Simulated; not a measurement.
The elements of this relaxed trial crystal are hidden behind letters.

```
lattice vectors (Å)
   4.3785    0.0000    0.0000
  -2.1892    3.7919    0.0000
   0.0000    0.0000    5.5832
fractional positions
X 0.0000 0.0000 0.2500
X 0.0000 0.0000 0.7500
Z 0.6667 0.3333 0.2500
Z 0.3333 0.6667 0.7500
```

Computed with DFT PBE, scalar-relativistic, plane waves, PAW. The final run on the 4-atom cell used 420 eV, a Γ-centred 12×12×8 mesh, 0.10 eV smearing and no spin polarisation.

* Space group: P6_3/mmc (No. 194)
* Conventional cell: a = 4.378 Å, c = 5.583 Å
* Volume per atom: 23.17 Å³
* Density: 6.68 g/cm³
* Formation energy: 0.00 eV/atom
* Gap on the 12×12×8 mesh of the 4-atom cell: 0 eV (a metal)

Energies are uncorrected and count from the elements' standard states at the same level.

Task: X is a d-block element of period 5 and Z is a p-block element of period 4. Which elements are they?

Result: X = Pd, Z = Br, so the formula is PdBr. Density times volume gives a mean mass of 6.68 × 23.17/1.6605 = 93.2 u per atom, and this set has 93.2 u. Among the elements that the hints allow, noble gases aside, only these give it. Pd is surrounded by 3 Br at 2.53 Å and 2 Pd at 2.79 Å; Br has 3 Pd at 2.53 Å.

Symmetry constrained the relaxation, so the result can be a saddle point.

Wall-clock times with 4 atoms in the input, where recorded: PBE single point (3 runs), 0.84 to 3 s each; PBE cell relaxation (2 runs), 4.4 to 18 s each. They ran on one thread of AMD EPYC 9R45 (Zen 5). This isn't a like-for-like benchmark. The hosts were shared, so the times are rough. The program was a development build.
